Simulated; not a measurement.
Two states of TiCl₂

```
Ti Cl
1.0
     6.61988    0.00000    0.00000
     0.00000    5.95600    0.00000
     0.00000    0.00000    3.47941
Ti Cl
2 4
Cartesian
  0.0000 0.0000 0.0000
  3.3099 2.9780 1.7397
  2.3765 1.6081 0.0000
  4.2433 4.3479 0.0000
  5.6865 1.3699 1.7397
  0.9334 4.5861 1.7397
```

Method: PBE; PAW, plane waves to 420 eV, 3×3×5 Γ-centred mesh, fermi-dirac occupations (width 0.0145 eV), atoms fixed.

State A: Ti1 along (0.00, 0.00, 1.00), Ti2 along (0.00, 0.00, 1.00) (spinors with spin-orbit coupling). State B: Ti1 along (0.00, 0.00, 1.00), Ti2 along (0.00, 0.00, -1.00) (spinors with spin-orbit coupling).

**Question.** Which state is lower, and how do they differ?

**Answer.** State A is lower by 11.8 meV an atom at zero smearing.

```json
{"state": "A", "free energy (meV/atom)": "0.0", "largest moment in a small sphere (μB)": "1.42", "net moment (μB/cell)": "4.00", "gap on mesh (eV)": "metal", "pressure (GPa)": "2.1", "largest force (eV/Å)": "1.16"}
{"state": "B", "free energy (meV/atom)": "12.0", "largest moment in a small sphere (μB)": "1.34", "net moment (μB/cell)": "0.00", "gap on mesh (eV)": "0.22", "pressure (GPa)": "2.2", "largest force (eV/Å)": "1.16"}
```

Origin: a known structure type with other elements, at an estimated volume, so it need not be a known compound. Caveats: the k mesh is coarse if the cell is a metal; the SCF threshold is loose for a stress; an odd or shifted mesh can miss the band edges, so this level's true gap may be smaller.

Of two timed runs behind this (inputs of 6 atoms), the shorter needed 74 s of wall time and the longer 1.7 min, on 2 threads (processor not recorded). The program was a development build.
